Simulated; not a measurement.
# VMo3Se8 (P-6m2) at 2 levels of theory

One geometry, relaxed with PBE; plane waves with PAW potentials, scalar-relativistic. Collinear spin, ending at -1.0 μB a primitive cell. Gaps are the least over mesh and band path; pressure is positive in compression.

```cif
data_structure
_symmetry_space_group_name_H-M 'P 1'
_symmetry_Int_Tables_number 1
_cell_length_a 3.3249
_cell_length_b 3.3249
_cell_length_c 32.1462
_cell_angle_alpha 90.000
_cell_angle_beta 90.000
_cell_angle_gamma 120.000
_cell_volume 307.76
loop_
_atom_site_label
_atom_site_type_symbol
_atom_site_fract_x
_atom_site_fract_y
_atom_site_fract_z
_atom_site_occupancy
V1 V 0.00000 0.00000 0.50000 1
Mo1 Mo 0.00000 0.00000 0.74747 1
Mo2 Mo 0.00000 0.00000 0.00000 1
Mo3 Mo 0.00000 0.00000 0.25253 1
Se1 Se 0.33333 0.66667 0.79933 1
Se2 Se 0.33333 0.66667 0.05187 1
Se3 Se 0.33333 0.66667 0.30440 1
Se4 Se 0.33333 0.66667 0.54983 1
Se5 Se 0.33333 0.66667 0.94813 1
Se6 Se 0.33333 0.66667 0.20067 1
Se7 Se 0.33333 0.66667 0.45017 1
Se8 Se 0.33333 0.66667 0.69560 1
```

```tsv
level	cutoff (eV)	k mesh	gap (eV)	pressure (GPa)	largest moment (μB)
PBE	420	12×12×2	0.17	0.0	0.91
```

Task: What comes out on the same cell with r2SCAN?

Result:
```tsv
level	cutoff (eV)	k mesh	gap (eV)	pressure (GPa)	largest moment (μB)
r2SCAN	500	12×12×2	0.37	-1.0	1.06
```

The state reached may not be the lowest one. The cell holds layers, chains or molecules and no dispersion correction was added, so their binding is poorly described.

The structure comes from a generated guess; another structure or a mixture of phases may lie lower.

Timing: 3 of the runs behind this (inputs of 12 atoms) took 5.2 to 12 min of wall time each, on 4 threads of Intel Xeon at 2.7 GHz. For example: PBE cell relaxation, 5.6 min; r2SCAN single point, 12 min. Launch command: `dft run input.yaml --threads 4 --pin off --max-ram 8192MiB --backend cpu --events-out ev --progress --plain --runs-dir out`. The times give a sense of scale, and aren't a controlled comparison. The hosts were shared, and the program was a development build.
